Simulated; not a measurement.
Trial structure of Lu2MnBr, not yet relaxed:

```yaml
crystal:
  lattice:
    - [4.07435, 0.00000, 0.00000]
    - [0.00000, 4.07435, 0.00000]
    - [0.00000, 0.00000, 5.54227]
  atoms:
    - { symbol: Lu, position: [0.50000, 0.50000, 0.00000] }
    - { symbol: Lu, position: [0.00000, 0.00000, 0.50000] }
    - { symbol: Mn, position: [0.00000, 0.00000, 0.00000] }
    - { symbol: Br, position: [0.50000, 0.50000, 0.50000] }
```

These are results of DFT PBE, scalar-relativistic, plane waves, PAW, not measurements. Cutoff 420 eV; k points 4×4×4 on the computed 4-atom cell (Γ-centred); Gaussian smearing, width 0.10 eV; collinear spin from starting moments 0.0 0.0 4.0 0.0 μB.

The zero of energy is the elements' standard structures at the same level; no fitted shifts are applied. The references include crystalline Br.

Task: How far from equilibrium is it?

Result: The pressure is 2.1 GPa (the mean over three directions, positive in compression), the largest force is 0.00 eV/Å (symmetry fixes the atoms), and the energy is 0.00 eV/atom against the elements. The shortest distance is 2.77 Å.

Task: Is it a good guess?

Result: A fair one: relaxing gains under 0.1 eV/atom (the start's value is from the coarse mesh, so the gain is rough) in 5 ionic steps and ends at −0.04 eV/atom on the finer mesh. The symmetry stays P4/mmm (No. 123). The volume per atom grows by 4.2 %, from 23.0 to 24.0 Å³. The shortest distance goes from 2.77 Å (Lu–Br and Lu–Mn) to 2.86 Å (Lu–Br and Lu–Mn). Conventional cell: a = 4.040 Å, c = 5.876 Å. Lu on its first site is surrounded by 4 Mn at 2.86 Å, 2 Br at 2.94 Å and 12 Lu at 4.04–4.10 Å; around Mn lie 6 Lu at 2.86–2.94 Å; around Br lie 6 Lu at 2.86–2.94 Å; 1 more site not described.

The last run used collinear spin, a 12×12×8 mesh (in the run's order of axes) for its 4-atom cell and Gaussian smearing of 0.10 eV. The k mesh leaves some 4 meV/atom of noise in the energy of each metallic cell. No Hubbard U is applied to the 3d shell of Mn. The reference form of Br is held partly by dispersion forces, which this level lacks. The magnetic state reached may not be the lowest. The relaxation can't lower the symmetry of the start, and the grade says only how near the guess is to its own end. A structure relaxed within its symmetry needn't be a true minimum. Another cell of Lu2MnBr relaxed alike, in P-6m2, lies 281 meV/atom lower, so this cell isn't the stable form at this level.

Wall-clock times with 4 atoms in the input, where recorded: PBE single point, 24 s; PBE cell relaxation (2 runs), 11 to 13 min each. They ran on one thread of Arm Neoverse V1. Launch command: `dft run input.yaml --threads 1 --pin off --max-ram 2560MiB --backend cpu --events-out ev --progress --plain --runs-dir out`. Each time covers all that its run computed. The hosts were shared, and the program was a development build.
